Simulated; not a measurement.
# Relaxing platinum (bcc)

Method: DFT, PBE, plane waves (420 eV) with PAW, scalar-relativistic.

k-point mesh 14×14×14, Fermi-Dirac smearing 0.1 eV, no spin polarisation. Cell and atoms relax.

Starting structure:

```
CELL_PARAMETERS angstrom
-1.55688 1.55688 1.55688
1.55688 -1.55688 1.55688
1.55688 1.55688 -1.55688
ATOMIC_POSITIONS crystal
Pt 0.00000 0.00000 0.00000
```

What cell does the relaxation end in?

Im-3m with a = 3.165 Å; 15.85 Å³ per atom against 15.09 at the start (5.0 %).

How much energy does the relaxation gain?

29.7 meV per atom.

The PBE relaxation behind this took 15 s (wall time) on one thread of Intel Xeon Platinum 8259CL (Skylake/Cascade Lake). The host was shared, and the program was a development build.
